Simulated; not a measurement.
The elements of this relaxed trial crystal are hidden behind letters.

```
lattice vectors (Å)
   0.0000    3.6717    3.6717
   3.6717    0.0000    3.6717
   3.6717    3.6717    0.0000
fractional positions
X 0.2500 0.2500 0.2500
X 0.0000 0.0000 0.0000
Z 0.7500 0.7500 0.7500
Z 0.5000 0.5000 0.5000
```

These are results of DFT PBE, scalar-relativistic, plane waves, PAW, not measurements. The final run on the 4-atom cell used 420 eV, a Γ-centred 12×12×12 mesh, 0.10 eV smearing and no spin polarisation.

| Property | Result |
| --- | --- |
| Space group | Fd-3m (No. 227) |
| Conventional cell | a = 7.343 Å |
| Volume per atom | 24.75 Å³ |
| Density | 5.17 g/cm³ |
| Energy over the elements | −0.25 eV/atom |
| Gap on the 12×12×12 mesh of the 4-atom cell | 0 eV (a metal) |

Energies are uncorrected and count from the elements' standard states at the same level.

Question: X is a p-block element of period 5 and Z is a p-block element of period 3. Which elements are they?

Answer: X = Sn, Z = Cl, so the formula is SnCl. Density times volume gives a mean mass of 5.17 × 24.75/1.6605 = 77.1 u per atom, and this set has 77.1 u. Sn is surrounded by 4 Cl at 3.18 Å, 4 Sn at 3.18 Å and 6 Cl at 3.67 Å; Cl is surrounded by 4 Cl at 3.18 Å, 4 Sn at 3.18 Å and 6 Sn at 3.67 Å. Other sets within the hints have nearly the same mass, so mass alone doesn't settle it; this one was computed.

Symmetry constrained the relaxation, so the result can be a saddle point. Another cell of SnCl relaxed alike, in R-3m, lies 259 meV/atom lower, so this cell isn't the stable form at this level.

Wall-clock times, where recorded: PBE single point (4 atoms), 1.3 s; PBE cell relaxation (3 runs, 2 to 4 atoms), 5.4 to 78 s each. They ran on one thread of Arm Neoverse V2. Launch command: `dft run input.yaml --threads 1 --pin off --max-ram 2560MiB --backend cpu --events-out ev --progress --plain --runs-dir out`. The times give a sense of scale, and aren't a controlled comparison. The hosts were shared with other jobs. The program was a development build.
